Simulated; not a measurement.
System: EuCl$_{2}$, 6 atoms in the cell.

```yaml
crystal:
  lattice:
    - [4.92146, 0.00000, 0.00000]
    - [0.00000, 4.92146, 0.00000]
    - [0.00000, 0.00000, 6.96000]
  atoms:
    - { symbol: Eu, position: [0.00000, 0.00000, 0.00000] }
    - { symbol: Eu, position: [0.50000, 0.50000, 0.50000] }
    - { symbol: Cl, position: [0.00000, 0.50000, 0.25000] }
    - { symbol: Cl, position: [0.50000, 0.00000, 0.25000] }
    - { symbol: Cl, position: [0.00000, 0.50000, 0.75000] }
    - { symbol: Cl, position: [0.50000, 0.00000, 0.75000] }
```
Lattice in Å, positions in fractions of it.

Level of theory: PBE, plane waves, PAW datasets (generated soft set 1).

Cutoff 420 eV; k-mesh 4×4×3 Γ-centred; Fermi–Dirac smearing of 0.05 eV; starting moments Eu1 7, Eu2 -7 μB; no spin–orbit coupling.

As given, the pressure is 0.48 GPa.

(1) The cell is scaled to 98 % of its volume at fixed fractional coordinates. What happens?

Results:

(1) The pressure rises by 0.77 GPa to 1.25 GPa, a clamped-ion bulk modulus of about 38 GPa at this volume, and the free energy changes by +3.0 meV/atom.

The stress includes the program's correction for the finite plane-wave basis.

The cell is a model and need not be the structure known for this compound. The k-mesh is modest, so these values aren't fully converged in k. With an open f shell the self-consistent state may not be the lowest one.
